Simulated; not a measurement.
InP as a honeycomb monolayer, relaxed with r2SCAN, was run under altered settings. All numbers are computed, without spin polarisation but where a row says otherwise.

```xyz
2
Lattice="4.1978 0.0000 0.0000 -2.0989 3.6354 0.0000 0.0000 0.0000 24.6000" Properties=species:S:1:pos:R:3 pbc="T T F"
In    0.0000    2.4236    7.9952
P     2.0989    1.2118    8.4048
```
Two periodic directions, a and b.

The base run's other keys:
```yaml
crystal:
  periodic: [true, true, false]
kpoints:
  mp_grid: { grid: [6, 6, 1] }
hamiltonian:
  xc: pbe
scf:
  occupations: { method: fixed }
  n_extra_bands: 4
```

It takes 7 iterations with 7229 plane waves at 420 eV and 7 k points, and leaves a mean stress of +0.68 N/m. The gap over this mesh is 1.006 eV. It ran on 4 threads of Arm Neoverse N1 (shared host).

Outcomes, with energy and stress as changes against the base:
```tsv
setting	outcome	ΔF (meV/atom)	Δ mean stress (N/m)	gap on the mesh (eV)	iterations	wall time
scf.mixing.ndim: 30	converged	0.0	0.00	1.006	7	2.8 s
scf.occupations: gaussian 0.2	converged	0.0	0.00	1.006	7	2.7 s
kpoints.mp_grid.grid: [3, 3, 1]	converged	+116	+0.13	0.983	7	1.9 s
scf.mixing.beta: 1.0	converged	0.0	0.00	1.006	7	2.9 s
scf.convergence.dr2_threshold: 1e-12	converged	0.0	0.00	1.006	11	3.4 s
scf.occupations: methfessel_paxton 0.05	converged	0.0	0.00	1.006	7	2.8 s
basis.ecutwfc: 750	converged	-1.2	0.00	1.006	7	5.9 s
kpoints.mp_grid.grid: [5, 5, 1]	converged	+8.3	0.00	1.131	7	2.2 s
scf.occupations: gaussian 0.5	converged	-1.2	+0.08	1.011	7	2.8 s
scf.occupations: cold 0.05	converged	0.0	0.00	1.006	7	2.7 s
scf.mixing.preconditioner: resta	converged	0.0	0.00	1.006	7	2.8 s
scf.max_iter: 3	not converged	–	–	–	3	2.4 s
```
A dash marks a value that wasn't obtained or can't be compared. Stress is positive in compression. The base took 2.8 s.

- kpoints.mp_grid.grid: [3, 3, 1]. The free energy moves by +116 meV an atom, the mean stress by +0.13 N/m and the gap on the mesh by -0.022 eV (to 0.983). The mesh is too coarse.
- basis.ecutwfc: 750. 17569 plane waves in place of 7229. The free energy moves by -1.2 meV an atom, the mean stress by 0.00 N/m and the gap on the mesh by 0.000 eV (to 1.006). The base cutoff was converged to that degree.
- kpoints.mp_grid.grid: [5, 5, 1]. The free energy moves by +8.3 meV an atom, the mean stress by 0.00 N/m and the gap on the mesh by +0.126 eV (to 1.131). The gap changes mostly because other points are sampled; a mesh that misses a band edge overestimates it. The mesh is too coarse.
- scf.occupations: gaussian 0.5. The free energy moves by -1.2 meV an atom, the mean stress by +0.08 N/m and the gap on the mesh by +0.005 eV (to 1.011). The term −TS is -5.6 meV an atom. The width begins to be felt.
- scf.max_iter: 3. The calculation stopped without meeting its thresholds. It stopped after 3 iterations; the base needs 7. Nothing that it printed is a property of the solid. Error: did not converge after 3 iterations: dr2 = 3.19e-3 (threshold 1.00e-7), under the density mixer `msr1`, which `scf.mixing.algorithm: auto` chose by the deck's other keys (type `scf.mixing.algorithm: msr1` to keep it) […]

Within 1 meV an atom, 0.1 N/m and 0.005 eV of the base stay: scf.mixing.ndim: 30; scf.occupations: gaussian 0.2; scf.mixing.beta: 1.0; scf.convergence.dr2_threshold: 1e-12; scf.occupations: methfessel_paxton 0.05; scf.occupations: cold 0.05; scf.mixing.preconditioner: resta.

No spin-orbit coupling is included; it can move band edges with weight on the heavy atoms by tenths of an eV.
